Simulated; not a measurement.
# Charge transition levels of B started on a Si site next to a N vacancy in β-Si3N4 (first site at 0.232, 0.406, 0.417 in fractions of the cell)

Supercell of 41 atoms (a = 7.625 Å, b = 7.625 Å, c = 8.731 Å, α = 90.00°, β = 90.00°, γ = 120.00°), the single k point (¼, ¼, ¼) without its symmetry partners, the program with PAW and plane waves, without spin–orbit coupling. Each charge state was relaxed with PBEsol; other functionals are single points on PBEsol atoms; where several starts ran, each row takes the lowest. The valence top and gap of the host come from its small cell on a dense mesh, with the band extrema sought between the mesh points, lined up by the mean potential. Energies hold the monopole and alignment terms (assumed dielectric constant 8) and put the Fermi level at the host's valence top.

PBEsol (host gap 4.19 eV):

```tsv
charge	energy less that of q = +2 (eV)	moment (μB)	nearest atoms to the placed atom or the middle of the vacant sites (Å)
+2	0.000	0 (no spin)	N 1.49, N 1.50, N 1.50, Si 2.80
+1	0.047	1.0	N 1.48, N 1.51, N 1.51, Si 2.80
0	-0.307	0.0	N 1.48, N 1.51, N 1.51, Si 2.80
−1	3.247	1.0	N 1.48, N 1.51, N 1.51, Si 2.81
```

Question: Where do the PBEsol transition levels lie? A level (q/q′) is [E(q′) − E(q)]/(q − q′).

Answer: Among the charges computed, from the valence top: (+2/0) at -0.15 eV, below the gap; (0/−1) at 3.55 eV. The state +1 is never the lowest among those computed.

HSE06 (host gap 5.76 eV):

```tsv
charge	energy less that of q = +2 (eV)	moment (μB)	nearest atoms to the placed atom or the middle of the vacant sites (Å)
+2	0.000	0 (no spin)	N 1.49, N 1.50, N 1.50, Si 2.80
+1	0.965	1.0	N 1.48, N 1.51, N 1.51, Si 2.80
0	1.475	0 (no spin)	N 1.48, N 1.51, N 1.51, Si 2.80
−1	6.033	1.0	N 1.48, N 1.51, N 1.51, Si 2.81
```

Question: Where do the HSE06 transition levels lie? A level (q/q′) is [E(q′) − E(q)]/(q − q′).

Answer: Among the charges computed, from the valence top: (+2/0) at 0.74 eV; (0/−1) at 4.56 eV. The state +1 is never the lowest among those computed.

Question: By HSE06 the formation energies against the elements at the valence top are 2.84 eV (q = +2), 3.81 eV (q = +1), 4.33 eV (q = 0), 8.88 eV (q = −1). Which of these states is stable with the Fermi level 4.32 eV above the valence top?

Answer: E(q) + q·E_F gives 11.48 eV (q = +2), 8.13 eV (q = +1), 4.33 eV (q = 0), 4.56 eV (q = −1), so q = 0.

A level within a few tenths of an eV of an edge may be shallow, or near the edge only because that functional's gap is too small. A cell of this size at one k point can't place a shallow carrier.

Each state relaxed from few starts and may have missed a lower structure; the structure can change with the charge, also beyond the atoms listed.

The alignment term reaches 0.45 eV here, and the levels are uncertain by a good part of that.

A level outside the gap means that one of its two charge states isn't stable for a Fermi level in the gap, in this cell.

Wall times, where recorded: PBEsol single point (5 runs, 2 to 42 atoms), 2.1 to 6.9 s each on 7 to 8 threads, plus one NVIDIA GB300 GPU for 2 of the runs; PBEsol relaxation (4 runs, 41 atoms), 4 to 18 s each on 7 to 8 threads, plus one NVIDIA GB200 GPU for 3 of the runs; HSE06 single point (8 runs, 2 to 42 atoms), 7.2 s to 12 min each on 2 to 8 threads, plus one NVIDIA GB200 or GB300 GPU for 3 of the runs. They ran on 2 to 8 threads of Arm Neoverse V2 (where recorded), plus one NVIDIA GB200 or GB300 GPU for 8 of the runs. Launch command of the longest: `dft run in.yaml --threads 8 --pin off --max-ram 118750MiB --runs-dir r --events-out ev --progress --plain --backend cuda --devices 0,`. This isn't a like-for-like benchmark. Some machines were shared, so the times are rough. The program was a development build.
